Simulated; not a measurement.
# LiSc2: from a trial structure to a relaxed crystal

All numbers below come from an electronic-structure code, DFT PBE, scalar-relativistic, plane waves, PAW. Cutoff 420 eV, Γ-centred k mesh, Gaussian smearing, no spin polarisation in the final step.

LiSc2 was placed on the sites of a reported MgGa2 cell (P6_3/mmc, No. 194), with Li in place of Mg, Sc in place of Ga, at a guessed volume.

```xyz
6
Lattice="4.2319 0.0000 0.0000 -2.1160 3.6650 0.0000 0.0000 0.0000 6.8034" Properties=species:S:1:pos:R:3 pbc="T T T"
Li    0.0000    0.0000    1.7009
Li    0.0000    0.0000    5.1026
Sc    0.0000    2.4433    3.0615
Sc    2.1160    1.2217    6.4633
Sc    0.0000    2.4433    0.3402
Sc    2.1160    1.2217    3.7419
```

Cell and atoms relax at zero pressure; the relaxation can't lower the symmetry of the start. After a coarse first stage the cell is made exact in the group found at 0.06 Å.

Formation energies are uncorrected and refer to the elements' standard structures at the same level.

Problem. What does it relax into?

Solution. It ends in P6/mmm (No. 191). Conventional cell: a = 5.235 Å, c = 2.915 Å. Li has 2 Li at 2.92 Å and 12 Sc at 3.36 Å; around Sc lie 5 Sc at 2.92–3.02 Å and 6 Li at 3.36 Å.

```cif
data_structure
_symmetry_space_group_name_H-M 'P6/mmm'
_symmetry_Int_Tables_number 191
_cell_length_a 5.2345
_cell_length_b 5.2345
_cell_length_c 2.9152
_cell_angle_alpha 90.000
_cell_angle_beta 90.000
_cell_angle_gamma 120.000
_cell_volume 69.18
loop_
_atom_site_label
_atom_site_type_symbol
_atom_site_symmetry_multiplicity
_atom_site_Wyckoff_symbol
_atom_site_fract_x
_atom_site_fract_y
_atom_site_fract_z
_atom_site_occupancy
Li1 Li 1 b 0.00000 0.00000 0.50000 1
Sc1 Sc 2 c 0.33333 0.66667 0.00000 1
```

Problem. What are its volume, energy, density and gap?

Solution. The volume per atom is 23.06 Å³, the density is 2.32 g/cm³ and the energy over the elements is 0.35 eV/atom. The gap on the 12×12×16 mesh is 0 eV (a metal).

The final run used a 12×12×16 mesh on its 3-atom cell and 0.10 eV smearing. The k mesh leaves about 4 meV/atom of noise in metals. Symmetry constrained the relaxation, so the result can be a saddle point. The steps took about 2 core-minutes in all.